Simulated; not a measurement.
Method: DFT PBE, scalar-relativistic, plane waves, PAW. Settings: cutoff 420 eV, Γ-centred meshes spaced at most about 0.3 Å⁻¹ (2π included), Gaussian smearing. No spin polarisation.

These are static total energies at zero pressure.

Two relaxed structures of BeCd₂Te₃:

A.

Space group Cc (No. 9). a = 7.665 Å, b = 13.433 Å, c = 7.610 Å, α = 90.00°, β = 108.52°, γ = 90.00°
| atom | site | symmetry | x | y | z |
| --- | --- | --- | --- | --- | --- |
| Be | 4a | 1 | 0.0022 | 0.0760 | 0.0040 |
| Cd | 4a | 1 | 0.0033 | 0.4139 | 0.0008 |
| Cd | 4a | 1 | 0.4976 | 0.2577 | 0.0003 |
| Te | 4a | 1 | 0.3957 | 0.4342 | 0.1546 |
| Te | 4a | 1 | 0.8856 | 0.2284 | 0.1077 |
| Te | 4a | 1 | 0.3405 | 0.0845 | 0.1076 |

B.

Space group Cmc2_1 (No. 36). a = 13.309 Å, b = 7.697 Å, c = 7.249 Å, α = 90.00°, β = 90.00°, γ = 90.00°
```
atom  site  symmetry       x       y       z
  Be    4a       m..  0.5000  0.6532  0.5037
  Cd    8b         1  0.6604  0.1703  0.4996
  Te    8b         1  0.3504  0.8131  0.6067
  Te    4a       m..  0.5000  0.3678  0.6586
```

**Question.** Which would you expect to be lower, and how large is the difference?

**Answer.** B is lower, by 6 meV/atom. A has Be and Cd ordered on zinc blende sites, space group Cc (No. 9), 31.0 Å³/atom and a gap of 1.27 eV on its mesh; B has Be and Cd ordered on wurtzite sites, space group Cmc2_1 (No. 36), 30.9 Å³/atom and a gap of 1.31 eV. In A, Be has 4 Te at 2.46–2.52 Å; Cd on its first site has 4 Te at 2.85–2.87 Å; Te on its first site is surrounded by 2 Be at 2.49–2.52 Å and 2 Cd at 2.86–2.87 Å; 3 more sites not described. In B, around Be lie 4 Te at 2.46–2.51 Å; Cd has 4 Te at 2.86–2.87 Å; Te on a site of symmetry 1 is surrounded by 1 Be at 2.46 Å and 3 Cd at 2.86–2.87 Å; 1 more site not described. Both come from invented guesses.

These runs have no spin–orbit coupling, which can matter for Te. Kohn–Sham gaps at this level usually fall short of measured ones. The missing spin–orbit coupling can work the other way here. Cells relaxed within their symmetry can be saddle points.
